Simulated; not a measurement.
Below is a relaxed structure of ZnBr2. The cell was found from a structure generator's guess, not taken from experiment.

Method: DFT PBE, scalar-relativistic, plane waves, PAW. Cutoff 420 eV, Γ-centred mesh, Gaussian smearing, no spin polarisation.

```cif
data_structure
_symmetry_space_group_name_H-M 'P 1'
_symmetry_Int_Tables_number 1
_cell_length_a 7.8177
_cell_length_b 6.6182
_cell_length_c 7.8572
_cell_angle_alpha 90.000
_cell_angle_beta 98.969
_cell_angle_gamma 90.000
_cell_volume 401.55
loop_
_atom_site_label
_atom_site_type_symbol
_atom_site_fract_x
_atom_site_fract_y
_atom_site_fract_z
_atom_site_occupancy
Zn1 Zn 0.35916 0.27229 0.05473 1
Zn2 Zn 0.64084 0.77229 0.94527 1
Zn3 Zn 0.04341 0.97410 0.34832 1
Zn4 Zn 0.95659 0.47410 0.65168 1
Br1 Br 0.60217 0.50838 0.15023 1
Br2 Br 0.39783 0.00838 0.84977 1
Br3 Br 0.32905 0.12199 0.33536 1
Br4 Br 0.11771 0.49622 0.94463 1
Br5 Br 0.88229 0.99622 0.05537 1
Br6 Br 0.67095 0.62199 0.66464 1
Br7 Br 0.88257 0.12712 0.55696 1
Br8 Br 0.11743 0.62712 0.44304 1
```

Energies over the elements count from the elements' standard structures at the same level, with no fitted energy shifts. The references include crystalline Br.

Task: What space group does it have?

Result: P2_1 (No. 4). Conventional cell: a = 7.818 Å, b = 6.618 Å, c = 7.857 Å, β = 99.0°. Zn on its first site is surrounded by 4 Br at 2.43–2.48 Å; Zn on its second site is surrounded by 4 Br at 2.44–2.46 Å; Br on its first site has 2 Zn at 2.43–2.48 Å; Br on its second site has 2 Zn at 2.45–2.46 Å; 2 more sites not described.

Task: What is its formation energy per atom?

Result: −0.884 eV/atom. Whether it is stable depends on the other phases of the system, which aren't compared here.

Task: Is it a metal?

Result: No, the gap on the 4×4×4 mesh is 3.09 eV.

The last run used a 4×4×4 mesh for its 12-atom cell and Gaussian smearing of 0.02 eV. Kohn–Sham gaps at this level usually fall short of measured ones. The reference form of Br is held partly by dispersion forces, which this level lacks. This cell was reached by moving the atoms of another relaxed cell at random and relaxing again, last within the group found; it had no such test of its own.

Wall-clock times with 12 atoms in the input, where recorded: PBE single point, 21 s; PBE cell relaxation, 5 min. They ran on one thread of Arm Neoverse V2. Launch command: `dft run input.yaml --threads 1 --pin off --max-ram 2560MiB --backend cpu --events-out ev --progress --plain --runs-dir out`. This isn't a like-for-like benchmark. The hosts were shared with other jobs. The program was a development build.
